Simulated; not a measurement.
Theory: DFT PBE, scalar-relativistic, plane waves, PAW. Settings: cutoff 420 eV, Γ-centred meshes spaced at most about 0.3 Å⁻¹, and about 0.25 Å⁻¹ or finer for metals (2π included), Gaussian smearing. No spin polarisation.

All energies are static (0 K, no zero-point motion).

Question: Which of these relaxed structures of LiSe3 is the lowest in energy?
A. Space group R-3m (No. 166), trigonal, a = 5.458 Å, c = 13.058 Å. Li has 6 Se at 2.69 Å; around Se lie 2 Li at 2.69 Å and 4 Se at 2.73 Å.
B. Space group P4/mmm (No. 123), tetragonal, a = 3.972 Å, c = 5.460 Å. Around Li lie 2 Se at 2.73 Å and 8 Se at 3.04 Å; around Se on a site of symmetry 4mm lie 1 Se at 2.33 Å, 4 Li at 3.04 Å and 5 Se at 3.13–3.22 Å; Se on a site of symmetry 4/mmm has 2 Li at 2.73 Å and 8 Se at 3.22 Å.
C. Space group P-6m2 (No. 187), hexagonal, a = 3.964 Å, c = 7.468 Å. Li is surrounded by 6 Se at 2.63 Å; around Se on a site of symmetry 3m lie 1 Se at 2.43 Å, 1 Se at 2.60 Å and 3 Li at 2.63 Å; Se on a site of symmetry -6m2 has 2 Se at 2.43 Å.
D. Space group Pm-3n (No. 223), cubic, a = 5.429 Å. Li is surrounded by 12 Se at 3.03 Å; Se is surrounded by 2 Se at 2.71 Å, 4 Li at 3.03 Å and 8 Se at 3.32 Å.

Answer: A. The next of these, C, lies 70 meV/atom higher. Counting Se atoms around Li (those within 1.25 times the shortest such distance or 1.15 times the sum of covalent radii, 1.27 where that leaves under three; a plus sign parts nearer from farther groups; the shortest distance is added where it exceeds 1.18 times the sum of covalent radii): A has Li 6; C has Li 6; B has Li 2+8; D has Li 12 from 3.0 Å. C holds Se–Se chains (shortest 2.43 Å); B holds Se–Se pairs (shortest 2.33 Å) (bonds between like non-metal atoms; other contacts aren't counted). All come from invented guesses.

In R-3m, P-6m2, P4/mmm an odd number of electrons in the primitive cell allows no gap without spin; a larger cell or a magnetic state could open one. Cells relaxed within their symmetry can be saddle points. Some structure types and database cells were kept out of the candidates from the start, so a known form may be missing.
